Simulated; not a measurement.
All numbers below come from DFT PBE, scalar-relativistic, plane waves, PAW. All cells share a 420 eV cutoff and Γ-centred k meshes spaced about 0.3 Å⁻¹ or finer (0.25 for metals, 2π included). No spin polarisation.

These are static total energies at zero pressure.

Compare these two cells of YMg₂CdSe, each relaxed at this level.

A.

```cif
data_structure
_symmetry_space_group_name_H-M 'P4/nmm:1'
_symmetry_Int_Tables_number 129
_cell_length_a 6.1577
_cell_length_b 6.1577
_cell_length_c 6.1870
_cell_angle_alpha 90.000
_cell_angle_beta 90.000
_cell_angle_gamma 90.000
_cell_volume 234.59
loop_
_atom_site_label
_atom_site_type_symbol
_atom_site_symmetry_multiplicity
_atom_site_Wyckoff_symbol
_atom_site_fract_x
_atom_site_fract_y
_atom_site_fract_z
_atom_site_occupancy
Y1 Y 2 a 0.00000 0.00000 0.00000 1
Mg1 Mg 4 e 0.75000 0.25000 0.50000 1
Cd1 Cd 2 c 0.00000 0.50000 0.78213 1
Se1 Se 2 c 0.00000 0.50000 0.20670 1
```

B.

```cif
data_structure
_symmetry_space_group_name_H-M 'I-4m2'
_symmetry_Int_Tables_number 119
_cell_length_a 3.8988
_cell_length_b 3.8988
_cell_length_c 17.6921
_cell_angle_alpha 90.000
_cell_angle_beta 90.000
_cell_angle_gamma 90.000
_cell_volume 268.92
loop_
_atom_site_label
_atom_site_type_symbol
_atom_site_symmetry_multiplicity
_atom_site_Wyckoff_symbol
_atom_site_fract_x
_atom_site_fract_y
_atom_site_fract_z
_atom_site_occupancy
Y1 Y 2 d 0.50000 0.00000 0.25000 1
Mg1 Mg 4 e 0.50000 0.50000 0.08671 1
Cd1 Cd 2 a 0.00000 0.00000 0.00000 1
Se1 Se 2 c 0.00000 0.50000 0.25000 1
```

Task: Which would you expect to be lower, and how large is the difference?

Result: B is lower, by 7 meV/atom. A has space group P4/nmm (No. 129), 23.5 Å³/atom and no gap on its mesh; B has space group I-4m2 (No. 119), 26.9 Å³/atom and no gap. Counting Cd, Mg or Y atoms around Se (for each partner element, those within 1.25 times its shortest distance or 1.15 times the sum of covalent radii, where it is the nearest in units of that sum or under 1.3), A has Se 9 and B has Se 4. The lower one is the more open, so pressure narrows the difference. Both come from trial cells of a structure search, whose lowest cell (P4mm, 25.3 Å³/atom) lies 145 meV/atom below the lower of the two.

For metals, differences of a few meV/atom aren't resolved. Cells relaxed within their symmetry can be saddle points. Some candidate types were left out of the draw beforehand, so a known form may be missing.

Time and hardware: 3 of the runs behind this (PBE cell relaxation; inputs of 5 to 10 atoms) took 27 s to 8.4 min of wall time each, on 1 to 4 threads of Arm Neoverse V2. Launch command of the longest: `dft run input.yaml --threads 1 --pin off --max-ram 2560MiB --backend cpu --events-out ev --progress --plain --runs-dir out`. The hosts were shared, so the times are rough. The program was a development build.
